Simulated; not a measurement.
**Hf3Te: from a trial structure to a relaxed crystal**

Theory: DFT PBE, scalar-relativistic, plane waves, PAW.

Hf3Te was placed on the TiAl3 (D0_22) structure type (I4/mmm, No. 139), with Te in place of Ti, Hf in place of Al, at a guessed volume.

Input of the last, converged step (default PAW datasets):

```yaml
crystal:
  lattice:
    - [-2.175336354, 2.175336354, 4.8591928947]
    - [2.175336354, -2.175336354, 4.8591928947]
    - [2.175336354, 2.175336354, -4.8591928947]
  atoms:
    - { symbol: Hf, position: [0.5, 0.5, 0.0] }
    - { symbol: Hf, position: [0.25, 0.75, 0.5] }
    - { symbol: Hf, position: [0.75, 0.25, 0.5] }
    - { symbol: Te, position: [0.0, 0.0, 0.0] }
basis:
  ecutwfc: 420
kpoints:
  mp_grid: { grid: [16, 16, 16] }
hamiltonian:
  xc: pbe
scf:
  occupations: { method: gaussian, width: 0.1 }
output:
  forces: true
  stress: true
  eigenvalues: true
relax:
  adjacent_minimum: "off"
  f_tol: 0.01
  max_steps: 80
  cell: { stress_tol: 0.05 }
```

Launched as:

```bash
dft run input.yaml --threads 1 --pin off --max-ram 2560MiB --backend cpu --events-out ev --progress --plain --runs-dir out
```

End of the output:

```
SCF converged after 8 iterations
Free energy (F): -54144.466966 eV
Harris-Foulkes:  -54144.466966 eV  (|F-HF|=2.18e-11)
Internal energy: -54144.439580 eV  (E = F + TS)
E sigma→0 (E₀):  -54144.453273 eV
Entropy (-TS):   -0.027386 eV (-6.846 meV/atom)
Fermi energy:    19.431212 eV
--- Per-component energies (eV) ---
  E_band       = -54.874134
  E_kinetic    = 1456.626860
  E_local      = -16438.917295  (includes V_loc(G=0)·N_el)
  E_nonlocal   = -4043.551623
  E_hartree    = 7994.426979
  E_xc         = -1025.903418
  E_vxc        = -904.913732  (∫ρ·V_xc dr)
  E_paw        = -25445.860241  (= ΣΔE_a)
  E_vpaw       = 3887.027876  (= ΣTr[D̂ρ^β])
  E_aug_tail   = -0.000181  (compensation charges beyond the density's cutoff)
  E_ewald      = -16641.260661
  E_smearing   = -0.027386  (= −TS)
  E_closure    = 0.000000  (closes the sum)
  Σ components = -54144.466966   (vs F -54144.466966, Δ=0.00e0)
--- Forces (eV/Å), atoms counted from 1 ---
  atom   1  Hf     0.00000000     0.00000000     0.00000000
  atom   2  Hf     0.00000000     0.00000000     0.00000000
  atom   3  Hf     0.00000000     0.00000000     0.00000000
  atom   4  Te     0.00000000     0.00000000     0.00000000
  max |Σ_I F_I| component: 1.18e-30 eV/Å
--- Stress (GPa, compression-positive) ---
        0.003460       0.000000       0.000000
        0.000000       0.003460       0.000000
        0.000000       0.000000      -0.004226
  P = ⅓ Tr σ = 0.0009 GPa (0.009 kbar)
--- Relaxed structure (5 steps of the walk, 5 accepted, 1 SCFs on fresh bases) ---
  F+E_penalty+E_count = -54144.46696596 eV   max|allowed force component| = 6.939e-18 eV/Å   (the final SCF, on the basis selected at the relaxed cell)
  cell:  # Å, volume = 88.4350 Å³
    - [-2.179138, 2.179138, 4.655801]
    - [2.179138, -2.179138, 4.655801]
    - [2.179138, 2.179138, -4.655801]
  atoms:
    - { symbol: Hf, position: [0.5, 0.5, 0.000000] }
    - { symbol: Hf, position: [0.250000, 0.750000, 0.500000] }
    - { symbol: Hf, position: [0.750000, 0.250000, 0.500000] }
    - { symbol: Te, position: [0.000000, 0.000000, 0.000000] }
```

Total energies depend on the potentials used, so only differences within one code and one set of settings carry meaning.

The result has space group I4/mmm (No. 139). Hf on Wyckoff site b (1 atom of the primitive cell) is coordinated by 4 Te at 3.08 Å and 8 Hf at 3.19 Å; around Hf on Wyckoff site d (2 atoms of the primitive cell) lie 8 Hf at 3.08–3.19 Å and 4 Te at 3.19 Å; Te is coordinated by 12 Hf at 3.08–3.19 Å.

Against the elements it lies at -0.10 eV/atom. The zero of energy is the elements' standard structures at the same level; no fitted shifts are applied.

The k mesh leaves about 4 meV/atom of noise in metals. Spin–orbit coupling is left out.

Symmetry constrained the relaxation, so the result can be a saddle point.

Time and hardware: 4 timed runs behind this (inputs of 2 to 4 atoms) needed 10 s to 22 min of wall time each, on one thread (processor not recorded). Of these: PBE single point, 20 s; PBE cell relaxation, 22 min. This isn't a like-for-like benchmark. The program was a development build.
